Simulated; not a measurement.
## What moves the gap on the k mesh of LiF?

```yaml
crystal:
  lattice:
    - [0.00000, 2.03405, 2.03405]
    - [2.03405, 0.00000, 2.03405]
    - [2.03405, 2.03405, 0.00000]
  atoms:
    - { symbol: Li, position: [0.00000, 0.00000, 0.00000] }
    - { symbol: F, position: [0.50000, 0.50000, 0.50000] }
```

Atoms are numbered in the order listed.

The conventional cell has a = 4.068 Å, b = 4.068 Å, c = 4.068 Å, α = 90.00°, β = 90.00°, γ = 90.00°. Li (atom 1) has 6 F at 2.03 Å as nearest neighbours. F (atom 2) has 6 Li at 2.03 Å as nearest neighbours.

The structure comes from a relaxation in the same program, started in the rocksalt type, and has space group Fm-3m. Whether it is a known phase or the ground state wasn't checked.

Computed with an electronic-structure code, DFT, PBE, all-electron LAPW, scalar-relativistic.

Settings: a Γ-centred 14×14×14 k mesh, Fermi–Dirac smearing of 0.03 eV, basis error target 0.5 meV/atom, no spin polarisation.

Semilocal functionals give too small gaps.

In this reference run the gap on the k mesh is 8.81 eV. Each change below is made alone, on the same k mesh, with fractional coordinates held unless an atom is moved; x, y and z are the Cartesian axes.

Question: One change shifts the gap on the k mesh by -0.21 eV. Which?
A. volume scaled by 1.05
B. no relativity
C. functional lda
D. volume scaled by 1.025
E. volume scaled by 0.95
F. functional r2scan

Answer: D. The others give: volume scaled by 1.05, -0.40 eV; functional r2scan, +0.98 eV; volume scaled by 0.95, +0.45 eV; functional lda, -0.25 eV; no relativity, +0.04 eV.

Run times: 7 timed runs behind this (inputs of 2 atoms) took 6.9 to 10 s of wall time each (median 8.2 s), on one thread (processor not recorded). Launch command of the longest: `dft run input.yaml --threads 1 --pin off --max-ram 2048MiB --backend cpu --events-out ev --progress --plain --runs-dir out`. The program was a development build.
